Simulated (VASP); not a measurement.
**BaH2 in VASP 6.6.1, single-point calculation**

INCAR

```
LASPH = .TRUE.
SIGMA = 0.02
LWAVE = .FALSE.
PREC = Accurate
ENCUT = 520
ISIF = 2
NBANDS = 13
NSW = 0
NELM = 87
LREAL = Auto
ISMEAR = -1
EDIFF = 0.0001
IBRION = -1
LCHARG = .FALSE.
GGA = PS
```

KPOINTS

```
KPOINTS created by Atomic Simulation Environment
0
Monkhorst-Pack
6 6 6
0 0 0
```

POSCAR

```
Ba H
 1.0000000000000000
     0.0657000000000000    3.1690999999999998    3.1050000000000000
     3.1661999999999999   -0.0024000000000000    3.1730999999999998
     3.1448999999999998    3.2159000000000000    0.0189000000000000
 Ba  H
   1   2
Cartesian
  6.2348826899999992  3.3412155499999998  3.3257277899999997
  1.4386493699999998  1.5030100899999999  1.6378761300000000
  4.6865779199999995  4.6452070200000000  4.8711306299999997
```

The recommended PBE PAW datasets give the neutral cell 12 valence electrons.

Command

```
mpirun -np 1 vasp_std
```

Q: How does this run end, and what does it give?

A: It converged. Results: gap between bands v and c on the k mesh 1.46 eV; least direct gap on the k mesh 2.00 eV; pressure 0.2 GPa; largest force 0.57 eV/Å. Band v is the last that the valence electrons fill when counted band by band, and c is the next.

OSZICAR

```
N       E                     dE             d eps       ncg     rms          rms(c)
DAV:   1     0.505241811682E+02    0.50524E+02   -0.51525E+03  2808   0.779E+02
DAV:   2    -0.764907849336E+01   -0.58173E+02   -0.54946E+02  3540   0.144E+02
DAV:   3    -0.107917780813E+02   -0.31427E+01   -0.31276E+01  4065   0.337E+01
DAV:   4    -0.108683763950E+02   -0.76598E-01   -0.76589E-01  3381   0.490E+00
DAV:   5    -0.108697693160E+02   -0.13929E-02   -0.13929E-02  3862   0.537E-01    0.535E+00
DAV:   6    -0.101682190802E+02    0.70155E+00   -0.39553E-01  3213   0.319E+00    0.288E+00
DAV:   7    -0.999789629480E+01    0.17032E+00   -0.49604E-01  3438   0.336E+00    0.767E-01
DAV:   8    -0.100140210744E+02   -0.16125E-01   -0.53421E-02  3043   0.129E+00    0.297E-01
DAV:   9    -0.100152225995E+02   -0.12015E-02   -0.77089E-03  3488   0.489E-01    0.193E-01
DAV:  10    -0.100153042082E+02   -0.81609E-04   -0.20898E-03  3103   0.236E-01    0.176E-02
DAV:  11    -0.100153365743E+02   -0.32366E-04   -0.16589E-04  3668   0.677E-02
   1 F= -.10015337E+02 E0= -.10015337E+02  d E =-.404147E-11
```

These settings aren't sound, so the numbers aren't properties of the crystal. The shifted mesh misses Γ, so a band edge there is missed.

On sound settings PBEsol gives a gap of 1.14 eV on its mesh and a pressure of 0.2 GPa for the intended cell.

Time and hardware: the VASP run behind this (3 atoms in its input) took 52 s on one MPI rank of Intel Xeon 6975P-C. The host was shared, so the time is rough.
